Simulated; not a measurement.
input.yaml

```yaml
crystal:
  lattice:
    - [14.0, 0.0, 0.0]
    - [0.0, 14.4, 0.0]
    - [0.0, 0.0, 14.8]
  atoms:
    - { symbol: P, position: [0.5, 0.5, 0.5], spin: 3.0 }
  symmetry: { detect: false, time_reversal: true }
hamiltonian:
  xc: pbe
  pseudopotentials:
    kind: paw
    paw:
      P: "pseudopotentials/P.paw"
basis:
  ecutwfc: 420
  fft_grid_basis: typed
kpoints:
  mp_grid: { grid: [1, 1, 1], shift: [0, 0, 0] }
magnetization:
  spin_polarized: true
scf:
  occupations: { method: fermi_dirac, width: 0.01 }
```

Output

```
Engine: dft, x86_64-unknown-linux-gnu
Pseudopotentials: kind: paw
Pseudopotential: P, paw, valence charge 5, recommended cutoff 420 eV (normal) 
Functional definition: PBE
  parameter kappa = 0.804
  parameter beta = 0.06672455060314922
  exchange = pbe_x(kappa = kappa, mu = beta*pi^2/3)
  correlation = pbe_c(beta = beta)
Crystal: 1 atoms, lattice volume = 2983.680 Å³
Basis set: ecut = 420 eV, 58327 PW (Γ)
Bands: 8, of which v1, the nominal top of the filled ones, is band 3 counted from 1 (2 counted from 0)
Symmetry: 1 space group operations
k-points: 1
Non-local potential: P, projectors of the file, l = 0: 2, l = 1: 2, l = 2: 2
PAW form: soft (Blöchl's): semilocal exchange-correlation on the pseudo side does not see the compensation charge
PAW one-centre angular grid: P, 110 points (default); XC on 64 Gauss nodes
Initial density: superposition of atomic densities (neutral atoms: chi_scale 0, normalization atom)
Starting moments: Σ|m| = 3 μB on 1 of 1 site
Initial wavefunctions: pseudopotential atomic-orbital guess
Functional: x = pbe(κ = 0.804, μ = 0.2195149727645171), c = pbe(β = 0.06672455060314922)
iter 1 solved again at ethr=4.52e-4 eV; its pass at ethr=3.10e-3 eV (dr2=2.26e-2 eV) is discarded
SCF iter   1: F=—  HF=-752.173465 eV  |F-HF|=—  |Δ(HF+E_count)|=         —  Δρ=1.11e-3 (↑5.56e-4 ↓1.11e-3)  dr2=2.74e-2  dr2_m=1.85e-2  M=3.000 μB ∫|m|=3.000 μB  β_m=0.30  ethr=4.52e-4  ⟨swp⟩=1.0  Hψ=200  notcnv=0
eigensolver tolerance schedule calibrated: the retry pair's looser diagonalisation under-reported the residual by θ = 0.18 (0.21/decade); ethr = c·dr2/N_el runs at the constant in force after the calibration composes with the one it found (an armed cap, an earlier calibration), c = 2.3e-2
spin=Collinear: Resta preconditioning applied to the charge; magnetization (m = ρ↑ − ρ↓) channel mixes plain (no charge-response kernel on spin).
SCF iter   2: F=—  HF=-752.179691 eV  |F-HF|=—  |Δ(HF+E_count)|=   6.23e-3  Δρ=7.72e-4 (↑5.28e-4 ↓7.72e-4)  dr2=6.36e-3  dr2_m=1.14e-2  M=3.000 μB ∫|m|=3.000 μB  β_m=1.00  ethr=1.24e-4  ⟨swp⟩=2.5  Hψ=29  notcnv=0
spin-set hold released at iteration 2 (site moments show no strong build): the magnetisation degrees of freedom join the quasi-Newton model from the next iteration; the mixer history was kept
SCF iter   3: F=—  HF=-752.197504 eV  |F-HF|=—  |Δ(HF+E_count)|=   1.78e-2  Δρ=1.74e-4 (↑1.74e-4 ↓6.64e-5)  dr2=4.15e-4  dr2_m=3.84e-4  M=3.000 μB ∫|m|=3.000 μB  β_m=0.30  ethr=2.88e-5  ⟨swp⟩=6.5  Hψ=61  notcnv=0
SCF iter   4: F=—  HF=-752.198741 eV  |F-HF|=—  |Δ(HF+E_count)|=   1.24e-3  Δρ=1.23e-4 (↑1.23e-4 ↓1.55e-5)  dr2=8.23e-4  dr2_m=8.17e-5  M=3.000 μB ∫|m|=3.000 μB  β_m=0.56  ethr=1.88e-6  ⟨swp⟩=4.0  Hψ=42  notcnv=0
SCF iter   5: F=—  HF=-752.198823 eV  |F-HF|=—  |Δ(HF+E_count)|=   8.20e-5  Δρ=5.89e-6 (↑5.89e-6 ↓1.63e-6)  dr2=1.96e-6  dr2_m=3.09e-7  M=3.000 μB ∫|m|=3.000 μB  β_m=0.56  ethr=1.88e-6  ⟨swp⟩=4.0  Hψ=42  notcnv=0
SCF iter   6: F=—  HF=-752.198823 eV  |F-HF|=—  |Δ(HF+E_count)|=   1.72e-8  Δρ=1.11e-6 (↑1.11e-6 ↓6.65e-7)  dr2=5.03e-8  dr2_m=8.94e-9  M=3.000 μB ∫|m|=3.000 μB  β_m=0.75  ethr=4.54e-10  ⟨swp⟩=1.5  Hψ=52  notcnv=0
SCF iter   7: F=-752.198823 eV  HF=-752.198823 eV  |F-HF|=5.34e-10  |Δ(HF+E_count)|=   1.55e-9  Δρ=1.67e-7 (↑1.67e-7 ↓9.49e-8)  dr2=2.03e-9  dr2_m=2.92e-10  M=3.000 μB ∫|m|=3.000 μB  ethr=2.28e-10  ⟨swp⟩=2.0  Hψ=27  notcnv=0
SCF 1 converged in 7 iterations: F = -752.198823 eV  dr2 = 2.03e-9
iteration 7: the least curvature of the free energy that was read at this close is 0.686 (0.977 in the run's own bands): not negative
SCF converged after 7 iterations
Magnetization: 3.0000 μB (4.0000 up, 1.0000 down)
Absolute magnetization: 3.0004 μB (∫|ρ↑−ρ↓|, with the PAW one-centre terms)
Spin contamination: 0.0005 ħ² per cell (⟨S²⟩ above its minimum at these occupations)
Per-site moments (μB) at R_I (Å): [(2.9999934195673066, 5.775)]
Free energy (F): -752.198823 eV
Harris-Foulkes:  -752.198823 eV  (|F-HF|=5.34e-10)
Internal energy: -752.198823 eV  (E = F + TS)
E sigma→0 (E₀):  -752.198823 eV
Fermi energy:    -4.921759 eV
--- Per-component energies (eV) ---
  E_band       = -45.324911
  E_kinetic    = 65.733458
  E_local      = -297.144025  (includes V_loc(G=0)·N_el)
  E_nonlocal   = 34.401364
  E_hartree    = 107.761756
  E_xc         = -58.279095
  E_vxc        = -56.326859  (∫ρ·V_xc dr)
  E_paw        = -569.225639  (= ΣΔE_a)
  E_vpaw       = -7.511971  (= ΣTr[D̂ρ^β])
  E_aug_tail   = 0.000003  (compensation charges beyond the density's cutoff)
  E_ewald      = -35.446645
  E_smearing   = -0.000000  (= −TS)
  E_closure    = 0.000000  (closes the sum)
  Σ components = -752.198823   (vs F -752.198823, Δ=0.00e0)
--- Band table (eV) ---
  k-point 0 ↑: bands = ["-14.7213", "-6.2031", "-6.2031", "-6.2031", "-0.4914", "0.3467", "0.4264", "0.4535"]
  k-point 0 ↓: bands = ["-11.9942", "-3.6404", "-3.6404", "-3.6404", "0.0012", "0.6660", "0.7357", "0.7533"]
```

Command:

```sh
dft run input.yaml --threads 4 --pin off --max-ram 8192MiB --backend cpu --events-out ev --progress --plain --runs-dir out
```

On 4 threads of AMD EPYC 9R45 96-Core Processor (Zen 5) (shared host) this took about 5.1 s of wall time and 18 s of CPU time, with 1.5 GiB at the peak.
